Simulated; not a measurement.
A series in volume ratio on RaS

Plane-wave density functional theory, PAW datasets, Gaussian smearing 0.05 eV: equation of state, the given cell scaled in volume with shape and atoms relaxed at each volume. The results are calculated, by an electronic-structure code.

The cell before it is scaled or strained (space group P6_3/mmc, No. 194):
```
RaS
1.0
      4.4977     0.0000     0.0000
     -2.2488     3.8951     0.0000
      0.0000     0.0000     7.9144
Ra S
2 2
Direct
  0.00000 0.00000 0.00000
  0.00000 0.00000 0.50000
  0.33330 0.66670 0.25000
  0.66670 0.33330 0.75000
```

Settings of every row: paw set soft_2; functional PBEsol; spin treatment none; moment partition spheres; spin axis none; wave cutoff 600 eV; k mesh 6x6x4; symmetry use detected.

Atom hubbard u: 0 on all atoms.

Limits: the cell comes from a prototype or a list of computed structures and needn't be the stable phase.

```
row  volume ratio  V (Å³/atom)  pressure (GPa)  energy above given cell (meV per atom)
  1          0.96       33.276           1.799                                    7.52
  2          0.98        33.97               ?                                       ?
  3             1       34.663          -0.001                                       0
  4          1.02       35.356          -0.772                                     1.7
  5          1.04       36.049           -1.45                                    6.51
```

Question: what pressure and energy above given cell should row 2 give?

Worked fit of pressure. Take u = (V_r/V)^(2/3) − 1 with V_r = 35.01 Å³ an atom, which is twice the finite (Eulerian) strain; such expansions in the strain, on which the Birch-Murnaghan equation of state is built, carry the rest volume and the bulk modulus. The shown rows have u = 0.03444, 0.00666, -0.00653, -0.01931. Least squares give pressure = −0.3971 + 57.902 × u + 170.69 × u² GPa; a straight line predicts inner rows, each left out in turn, worse (root mean square 0.075 against 0.0082 GPa). The rows lie off it by -0.001, 0.003, -0.004, 0.002. The pressure vanishes at u = 0.0067, or V = 34.66 Å³ an atom, and there the bulk modulus with shape and atoms relaxed is B = −V dP/dV = (2/3)(1 + u) dP/du = 40.4 GPa. The withheld row has u = 0.02031, so the fit gives −0.3971 + 57.902 × (0.02031) + 170.69 × (0.02031)² = 0.849 GPa.

The calculation gave 0.857 GPa. The fit lies 0.008 GPa (0.25 % of the column's range) below it; its largest miss of a shown row is 0.004 GPa.

Worked fit of energy above given cell. Take u = (V_r/V)^(2/3) − 1 with V_r = 35.01 Å³ an atom, which is twice the finite (Eulerian) strain; such expansions in the strain, on which the Birch-Murnaghan equation of state is built, carry the rest volume and the bulk modulus. The shown rows have u = 0.03444, 0.00666, -0.00653, -0.01931. Least squares give energy above given cell = 0.435 − 127.92 × u + 9686.3 × u² meV per atom; a straight line predicts inner rows, each left out in turn, worse (root mean square 4.3 against 0.035 meV per atom). The rows lie off it by 0.00, -0.01, 0.02, -0.01. Its lowest point lies at u = 0.0066, or V = 34.67 Å³ an atom, and the curvature there gives the bulk modulus with shape and atoms relaxed, B = (4/9)(1 + u)² E″(u)/V = 40.3 GPa. The withheld row has u = 0.02031, so the fit gives 0.435 − 127.92 × (0.02031) + 9686.3 × (0.02031)² = 1.83 meV per atom.

The calculation gave 1.82 meV per atom. The fit lies 0.01 meV per atom (0.13 % of the column's range) above it, one unit of the last digit.

Wall-clock times with 4 atoms in the input, where recorded: PBEsol fixed-volume relaxation (4 runs), 4.5 to 7.8 s each; PBEsol single point, 12 s. They ran on 4 threads of Intel Xeon Platinum 8375C (Ice Lake). Launch command: `dft run input.yaml --threads 4 --pin off --max-ram 4096MiB --backend cpu --events-out ev --progress --plain --runs-dir out`. Each time covers all that its run computed. The hosts were shared with other jobs. The program was a development build.
